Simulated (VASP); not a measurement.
# Ca₂₇B: formation energy: interstitial B

Ca₂₇B, defect, 28 atoms in the cell. PBE, supercell with a point defect; PAW potentials B, Ca_sv (PBE set).

Defect: interstitial B; Atoms relaxed: yes.

## Input

INCAR.step1:
```
SYSTEM = Ca8B
PREC = Accurate
ENCUT = 400
EDIFF = 1E-7
ISMEAR = 1
SIGMA = 0.15
ALGO = Normal
LREAL = .False.
LASPH = .True.
NELM = 100
LWAVE = .False.
LCHARG = .False.
IBRION = 2
NSW = 30
ISIF = 3
EDIFFG = -0.005
KPAR = 4
```

INCAR.step2:
```
SYSTEM = Ca8B
PREC = Accurate
ENCUT = 480
EDIFF = 1E-6
ISMEAR = 0
SIGMA = 0.05
ALGO = Normal
LREAL = .False.
LASPH = .True.
NELM = 100
LWAVE = .False.
LCHARG = .False.
IBRION = 2
NSW = 25
ISIF = 3
EDIFFG = -0.01
KPAR = 4
```

INCAR.step3, as INCAR.step2 but for:
```
- ENCUT = 480
- IBRION = 2
- NSW = 25
- ISIF = 3
- EDIFFG = -0.01
+ ENCUT = 320
```

INCAR.step4, as INCAR.step3 but for:
```
- ISMEAR = 0
- SIGMA = 0.05
- KPAR = 4
+ ISMEAR = 1
+ SIGMA = 0.15
+ ISYM = 2
+ KPAR = 2
+ NCORE = 2
```

INCAR.step5, as INCAR.step4 but for:
```
- EDIFF = 1E-6
- ISYM = 2
+ EDIFF = 1E-5
+ ISYM = 0
+ IBRION = 2
+ NSW = 60
+ EDIFFG = -0.1
+ POTIM = 0.4
```

KPOINTS.step1:
```
k-points
0
Gamma
  10 10 10
```

KPOINTS.step2:
```
k-points
0
Gamma
  6 6 6
```

KPOINTS.step4:
```
Automatic mesh
0
Gamma
  3 3 3
  0 0 0
```

POSCAR.step1:
```
Ca
1.0
    0.0000000000      2.7942000000      2.7942000000
    2.7942000000      0.0000000000      2.7942000000
    2.7942000000      2.7942000000      0.0000000000
Ca
1
Direct
    0.0000000000      0.0000000000      0.0000000000
```

POSCAR.step2:
```
B
1.0
    2.4550000000      1.4173949100      4.1900000000
   -2.4550000000      1.4173949100      4.1900000000
    0.0000000000     -2.8347898200      4.1900000000
B
12
Direct
    0.0102000000      0.0102000000      0.6535000000
    0.6535000000      0.0102000000      0.0102000000
    0.0102000000      0.6535000000      0.0102000000
    0.3465000000      0.9898000000      0.9898000000
    0.9898000000      0.9898000000      0.3465000000
    0.9898000000      0.3465000000      0.9898000000
    0.2212000000      0.2212000000      0.6305000000
    0.6305000000      0.2212000000      0.2212000000
    0.2212000000      0.6305000000      0.2212000000
    0.3695000000      0.7788000000      0.7788000000
    0.7788000000      0.7788000000      0.3695000000
    0.7788000000      0.3695000000      0.7788000000
```

POSCAR.step3:
```
B
1.0
    2.4496831933      1.4143252502      4.1822025969
   -2.4496831933      1.4143252502      4.1822025969
    0.0000000000     -2.8286505005      4.1822025969
B
12
Direct
    0.0102844240      0.0102844240      0.6540226190
    0.6540226190      0.0102844240      0.0102844240
    0.0102844240      0.6540226190      0.0102844240
    0.3459773810      0.9897155760      0.9897155760
    0.9897155760      0.9897155760      0.3459773810
    0.9897155760      0.3459773810      0.9897155760
    0.2210919690      0.2210919690      0.6305227430
    0.6305227430      0.2210919690      0.2210919690
    0.2210919690      0.6305227430      0.2210919690
    0.3694772570      0.7789080310      0.7789080310
    0.7789080310      0.7789080310      0.3694772570
    0.7789080310      0.3694772570      0.7789080310
```

POSCAR.step4:
```
Ca
1.0
    0.0000000000      8.2899158558      8.2899158558
    8.2899158558      0.0000000000      8.2899158558
    8.2899158558      8.2899158558      0.0000000000
Ca
27
Direct
    0.0000000000      0.0000000000      0.0000000000
    0.0000000000      0.0000000000      0.3333333330
    0.0000000000      0.0000000000      0.6666666670
    0.0000000000      0.3333333330      0.0000000000
    0.0000000000      0.3333333330      0.3333333330
    0.0000000000      0.3333333330      0.6666666670
    0.0000000000      0.6666666670      0.0000000000
    0.0000000000      0.6666666670      0.3333333330
    0.0000000000      0.6666666670      0.6666666670
    0.3333333330      0.0000000000      0.0000000000
    0.3333333330      0.0000000000      0.3333333330
    0.3333333330      0.0000000000      0.6666666670
    0.3333333330      0.3333333330      0.0000000000
    0.3333333330      0.3333333330      0.3333333330
    0.3333333330      0.3333333330      0.6666666670
    0.3333333330      0.6666666670      0.0000000000
    0.3333333330      0.6666666670      0.3333333330
    0.3333333330      0.6666666670      0.6666666670
    0.6666666670      0.0000000000      0.0000000000
    0.6666666670      0.0000000000      0.3333333330
    0.6666666670      0.0000000000      0.6666666670
    0.6666666670      0.3333333330      0.0000000000
    0.6666666670      0.3333333330      0.3333333330
    0.6666666670      0.3333333330      0.6666666670
    0.6666666670      0.6666666670      0.0000000000
    0.6666666670      0.6666666670      0.3333333330
    0.6666666670      0.6666666670      0.6666666670
```

POSCAR.step5:
```
Ca27B
1.0
    0.0000000000      8.2899158558      8.2899158558
    8.2899158558      0.0000000000      8.2899158558
    8.2899158558      8.2899158558      0.0000000000
Ca B
27 1
Direct
    0.0000000000      0.0000000000      0.0000000000
    0.0009228080      0.0021652810      0.3317711940
    0.0000000000      0.0000000000      0.6666666670
    0.9993305120      0.3357519340      0.9980880380
    0.9974426760      0.3325009970      0.3404624770
    0.0000000000      0.3333333330      0.6666666670
    0.0000000000      0.6666666670      0.0000000000
    0.0000000000      0.6666666670      0.3333333330
    0.0000000000      0.6666666670      0.6666666670
    0.3349859440      0.9985524580      0.9953437400
    0.3354081430      0.9919178910      0.3301969930
    0.3333333330      0.0000000000      0.6666666670
    0.3330196990      0.3321149860      0.9976839330
    0.3333333330      0.3333333330      0.3333333330
    0.3333333330      0.3333333330      0.6666666670
    0.3333333330      0.6666666670      0.0000000000
    0.3333333330      0.6666666670      0.3333333330
    0.3333333330      0.6666666670      0.6666666670
    0.6666666670      0.0000000000      0.0000000000
    0.6666666670      0.0000000000      0.3333333330
    0.6666666670      0.0000000000      0.6666666670
    0.6666666670      0.3333333330      0.0000000000
    0.6666666670      0.3333333330      0.3333333330
    0.6666666670      0.3333333330      0.6666666670
    0.6666666670      0.6666666670      0.0000000000
    0.6666666670      0.6666666670      0.3333333330
    0.6666666670      0.6666666670      0.6666666670
    0.1651588110      0.1663650950      0.1693808080
```

Commands (each step's output is kept before the next begins):
```
cat potpaw_PBE.64/Ca_sv/POTCAR > POTCAR
cp INCAR.step1 INCAR
cp KPOINTS.step1 KPOINTS
cp POSCAR.step1 POSCAR
mpirun -np 4 vasp_std > vasp.out
cat potpaw_PBE.64/B/POTCAR > POTCAR
rm WAVECAR CHG
cp INCAR.step2 INCAR
cp KPOINTS.step2 KPOINTS
cp POSCAR.step2 POSCAR
mpirun -np 4 vasp_std > vasp.out
rm WAVECAR CHG
cp INCAR.step3 INCAR
cp POSCAR.step3 POSCAR
mpirun -np 4 vasp_std > vasp.out
cat potpaw_PBE.64/Ca_sv/POTCAR > POTCAR
rm WAVECAR CHG
cp INCAR.step4 INCAR
cp KPOINTS.step4 KPOINTS
cp POSCAR.step4 POSCAR
mpirun -np 4 vasp_std > vasp.out
cat potpaw_PBE.64/Ca_sv/POTCAR potpaw_PBE.64/B/POTCAR > POTCAR
rm WAVECAR CHG
cp INCAR.step5 INCAR
cp POSCAR.step5 POSCAR
mpirun -np 4 vasp_std > vasp.out
```

## Result

- Formation energy (eV): 0.94
- Pressure added in the cell (GPa): 0.0

Elements' reference energies:

| Element | eV/atom |
|---|---|
| B | -6.697 |
| Ca | -1.932 |

Supercell on the primitive cell's vectors: (3 0 0), (0 3 0), (0 0 3).

Limits: in a cell of 27 atoms the defect feels its images, and a larger cell can move the energy by tenths of an eV.

VASP 6.6.1 took 3258 s on 4 cores (Intel Xeon 6975P-C (Granite Rapids)), a shared host.
